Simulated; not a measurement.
FrLuS2 (space group R-3m, from a cell of CsLuS2)

Level of theory: DFT, PBEsol, scalar-relativistic, no spin polarisation; plane waves to 600 eV with PAW datasets, 8×8×8 k-mesh, Gaussian smearing of 0.05 eV; PAW files: the program's generated set soft_2.

```
Fr Lu S
1.0
     1.98453    1.14577    8.04821
    -1.98453    1.14577    8.04821
     0.00000   -2.29154    8.04821
Fr Lu S
1 1 2
Direct
  0.00000 0.00000 0.00000
  0.50000 0.50000 0.50000
  0.77439 0.77439 0.77439
  0.22561 0.22561 0.22561
```

The cell came from substitution into a structure type; whether the compound takes it is for experiment to say.

The cell above was scaled in volume, and shape and atoms were relaxed at each volume within its symmetry. Energies are counted from the cell above.

The cell is relaxed to zero pressure at this level.

| V (Å³/atom) | ΔE (meV/atom) | P from the stress (GPa) |
| --- | --- | --- |
| 26.352 | 6.91 | 2.10 |
| 26.901 | 1.65 | 0.99 |
| 27.450 | 0.00 | 0.00 |
| 27.999 | 1.59 | -0.90 |
| 28.548 | 6.09 | -1.71 |

Problem. Do the energies and the pressures agree? Compare −ΔE/ΔV between neighbouring points (1 meV/Å³ = 0.1602 GPa) with the mean of their pressures.

Solution. 
```csv
interval (Å³/atom),−ΔE/ΔV (GPa),mean P (GPa)
26.35 to 26.90,1.5,1.5
26.90 to 27.45,0.5,0.5
27.45 to 28.00,-0.5,-0.5
28.00 to 28.55,-1.3,-1.3
```
They differ by 0.01 GPa at most.

Problem. What do the two routes give for V0, B0 and B0′?

Solution. A third-order Birch–Murnaghan fit of the energies: V0 = 27.45 Å³/atom, B0 = 47 GPa, B0′ = 4.4. A polynomial of P in ln V, with B = −dP/d ln V at P = 0: V0 = 27.45 Å³/atom, B0 = 47 GPa, B0′ = 4.3.

B0·V0 = 47.3 GPa × 27.45 Å³ = 8.10 eV/atom sets the scale: near the minimum ΔE ≈ ½ B0 V0 x², with x = V/V0 − 1, and a pressure of 0.5 GPa squeezes the volume by about 1 %. At the ends of the curve: x = −4.0 % predicts 6.4 meV/atom and the run gives 6.9; x = +4.0 % predicts 6.5 meV/atom and the run gives 6.1. The lopsidedness is anharmonic: atoms resist being pushed together more than being pulled apart.

No spin–orbit coupling, a notable omission for heavy elements.

Wall times with 4 atoms in the input, where recorded: PBEsol fixed-volume relaxation (4 runs), 27 to 32 s each; PBEsol single point, 35 s. They ran on 4 threads of Arm Neoverse V1. Launch command: `dft run input.yaml --threads 4 --pin off --max-ram 4096MiB --backend cpu --events-out ev --progress --plain --runs-dir out`. Each time covers all that its run computed. The hosts were shared with other jobs. The program was a development build.
